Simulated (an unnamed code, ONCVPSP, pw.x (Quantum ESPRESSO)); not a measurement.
# pw.x on bcc Si: one setting changed

Potential: optimised norm-conserving Vanderbilt (ONCV), ONCVPSP 4.0.1.1 (patched build), PBE; core [Ne], reference 3s2 3p2; waves: 3s: rc 1.55 bohr, ncon 4, nbas 8, qcut 3.7 1/bohr, 2 projectors, debl 3.1 Ha; 3p: rc 2.45 bohr, ncon 4, nbas 7, qcut 3.5 1/bohr, 2 projectors, debl 3.9 Ha; d scattering state at 0.25 Ha: rc 2.10 bohr, ncon 4, nbas 9, qcut 4 1/bohr, 2 projectors, debl 1.3 Ha; local part: polynomial inside 1.40 bohr (lpopt 5, dvloc0 2 Ha); core correction: Teter function, fcfact 3.5, rcfact 1.45.

The reference run (k-mesh 15³, cutoffs 70/280 Ry, Fermi–Dirac 0.01 Ry, mixing_beta 0.4, conv_thr 1e-9, no spin) gives -0.19 GPa at 14.593 Å³/atom, where all-electron LAPW gives 0.35 GPa. This run, with its own iteration cap, changes conv_thr to 1.0, a wrong or extreme entry chosen on purpose.

```
&control
  calculation='scf', prefix='x', pseudo_dir='./', outdir='./tmp', tstress=.true., disk_io='none'
/
&system
  ibrav=0, nat=1, ntyp=1, ecutwfc=70, ecutrho=280, nbnd=9,
  occupations='smearing', smearing='fd', degauss=0.01
/
&electrons
  conv_thr=1, mixing_beta=0.4, electron_maxstep=70
/
ATOMIC_SPECIES
Si 1.0 Si.UPF
CELL_PARAMETERS angstrom
  -1.53943562 1.53943562 1.53943562
  1.53943562 -1.53943562 1.53943562
  1.53943562 1.53943562 -1.53943562
ATOMIC_POSITIONS crystal
Si 0.0000 0.0000 0.0000
K_POINTS automatic
15 15 15 0 0 0
```

```bash
pw.x < Si.scf.in > Si.scf.out
```

Problem. How does the run end?

Solution. It converges in 1 iterations; the free energy moves by +3.4 meV/atom and the pressure by -4.23 GPa. The result is not a property of the crystal.

```
Message from routine setup:
     using ibrav=0 with symmetry is DISCOURAGED, use correct ibrav instead
     lattice parameter (alat)  =       5.0387  a.u.
     unit-cell volume          =      98.4784 (a.u.)^3
     number of electrons       =         4.00
     number of Kohn-Sham states=            9
     kinetic-energy cutoff     =      70.0000  Ry
     charge density cutoff     =     280.0000  Ry
     scf convergence threshold =      1.0E+00
     Exchange-correlation= PBE
     number of k points=   120  Fermi-Dirac smearing, width (Ry)=  0.0100
     iteration #  1     ecut=    70.00 Ry     beta= 0.40
     the Fermi energy is    10.5348 ev
!    total energy              =      -8.50863543 Ry
     estimated scf accuracy    <       0.00386450 Ry
     smearing contrib. (-TS)   =      -0.00185807 Ry
     The total energy is F=E-TS. E is the sum of the following terms:
     one-electron contribution =       4.70248337 Ry
     hartree contribution      =       0.02698471 Ry
     xc contribution           =      -3.22842500 Ry
     ewald contribution        =     -10.00782043 Ry
     convergence has been achieved in   1 iterations
          total   stress  (Ry/bohr**3)                   (kbar)     P=      -44.20
     Message from routine punch:
     Nothing written, as per user request (disk_io='none')
```

The run took about 4.4 s on one core of a shared host (Neoverse-V2, 32 threads, 247 GiB, load 12).

Quantum ESPRESSO was version 7.5.
